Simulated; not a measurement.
# ZrSe3: the cost of one run

Computed with an electronic-structure code (DFT PBE, scalar-relativistic, plane waves, PAW, unless a step's input says otherwise).

**1. Starting point**

The structure is cubic, space group Fm-3m (No. 225). The conventional cell has a = 6.855 Å, b = 6.855 Å, c = 6.855 Å, α = 90.00°, β = 90.00°, γ = 90.00°. Around Zr (site symmetry m-3m) lie 8 Se at 2.97 Å. Se (site symmetry -43m) has 4 Zr at 2.97 Å and 4 Se at 2.97 Å as nearest neighbours. Se (site symmetry m-3m) has 8 Se at 2.97 Å as nearest neighbours.

As a file:

```
CELL_PARAMETERS angstrom
0.00000 3.42764 3.42764
3.42764 0.00000 3.42764
3.42764 3.42764 0.00000
ATOMIC_POSITIONS crystal
Zr 0.50000 0.50000 0.50000
Se 0.75000 0.75000 0.75000
Se 0.25000 0.25000 0.25000
Se 0.00000 0.00000 0.00000
```

It is the end of an earlier relaxation with the same method, from a generated guess; it is a trial structure. At a tolerance of 0.05 Å it has space group Fm-3m (No. 225); it has 20.14 Å³/atom, an uncorrected energy of -0.31 eV/atom over the elements.

**2. Static run: bands, density of states and charges**

Contents of input.yaml:

```yaml
crystal:
  lattice:
    - [0.0, 3.42763633, 3.42763633]
    - [3.42763633, 0.0, 3.42763633]
    - [3.42763633, 3.42763633, 0.0]
  atoms:
    - { symbol: Zr, position: [0.5, 0.5, 0.5] }
    - { symbol: Se, position: [0.75, 0.75, 0.75] }
    - { symbol: Se, position: [0.25, 0.25, 0.25] }
    - { symbol: Se, position: [0.0, 0.0, 0.0] }
basis:
  ecutwfc: 420
kpoints:
  mp_grid: { grid: [12, 12, 12] }
  band_path:
    path:
      - [[0.0, 0.0, 0.0], [0.5, 0.0, 0.5], [0.625, 0.25, 0.625]]
      - [[0.375, 0.375, 0.75], [0.0, 0.0, 0.0], [0.5, 0.5, 0.5], [0.5, 0.25, 0.75], [0.5, 0.0, 0.5]]
    npoints: 14
hamiltonian:
  xc: pbe
scf:
  occupations: { method: gaussian, width: 0.1 }
  n_extra_bands: 10
output:
  forces: true
  stress: true
  eigenvalues: true
  populations: true
  dos: { projected: true, de: 0.02, nscf_kmesh: { grid: [15, 15, 15] } }
  bader: true
```

The run is started by

```console
$ dft run input.yaml --threads 1 --pin off --max-ram 2560MiB --backend cpu --events-out ev --progress --plain --runs-dir out
```

Q: Estimate wall time and peak memory on 1 thread of AMD EPYC 7R43 (Zen 3), shared host.

About 48 s, with a peak of 0.59 GiB.
